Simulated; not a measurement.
ZnF2 (fluorite), relaxed with r2SCAN in a plane-wave code. It is cubic, Fm-3m (No. 225); conventional cell a = 4.985 Å, 10.33 Å³ an atom. Around Zn lie 8 F at 2.16 Å; around F lie 4 Zn at 2.16 Å.

The axes x, y and z are those of this cell:
```xyz
3
Lattice="0.0000 2.4927 2.4927 2.4927 0.0000 2.4927 2.4927 2.4927 0.0000" Properties=species:S:1:pos:R:3 pbc="T T T"
Zn    0.0000    0.0000    0.0000
F     1.2463    1.2463    1.2463
F     3.7390    3.7390    3.7390
```

Unstrained: PBE gives an indirect gap of 3.559 eV, from W to Γ; the least direct gap is 4.268 eV at Γ. r2SCAN gives an indirect gap of 4.298 eV, from W to Γ; the least direct gap is 5.005 eV at Γ. The HSE06 gap is indirect, 5.911 eV (W to Γ), below the direct gap of 6.989 eV at Γ. Meshes: PBE 8×8×8, r2SCAN 8×8×8, HSE06 6×6×6. Strains are changes of length per length, and xy shears are angles. After each strain the atoms were relaxed again with r2SCAN within the symmetry that the strain leaves, so tilts or polar shifts that break it weren't tested; points keep the names that they have in the unstrained zone. Values at 0 K without nuclear motion; spin polarisation is off, and the phase may be a hypothetical one.

(1) Estimate what xy shear, engineering strain (angle) -1.77 % does to the gap.

(2) Estimate what uniaxial +3.89 % along [111], other directions held does to the gap.

(3) One strain changed the r2SCAN stress by xx -8.43, yy -1.76, zz -1.76 GPa (compression positive) and the gap by -0.208 eV (PBE), -0.211 eV (r2SCAN). Which kind of strain was it, and roughly how large?

Answers

(1) PBE: the gap goes from 3.559 to 3.561 eV (+0.002 eV). r2SCAN: the gap goes from 4.298 to 4.299 eV (+0.001 eV). The r2SCAN energy rises by 0.0 meV an atom.

(2) PBE: the gap goes from 3.559 to 3.392 eV (-0.167 eV). r2SCAN: the gap goes from 4.298 to 4.126 eV (-0.172 eV). HSE06: the gap goes from 5.911 to 5.713 eV (-0.198 eV). The r2SCAN energy rises by 5.7 meV an atom.

(3) Uniaxial +3.16 % along x, other directions held. The pattern of the stress gives the kind; the size needs the stiffness, so it is an estimate.

The meshes of the hybrids are coarse, so their gaps aren't converged to the digits shown.

Wall-clock times with 3 atoms in the input: PBE single point (4 runs), 0.59 to 1 s each; r2SCAN single point (4 runs), 1.5 to 2.2 s each; HSE06 single point (2 runs), 18 to 37 s each. They ran on 4 threads of Arm Neoverse N1 (where recorded). Launch command of the longest: `dft run input.yaml --threads 4 --pin off --max-ram 4608MiB --backend cpu --events-out ev --progress --plain --runs-dir out`. The times give a sense of scale, and aren't a controlled comparison. Some hosts were shared, and the program was a development build.
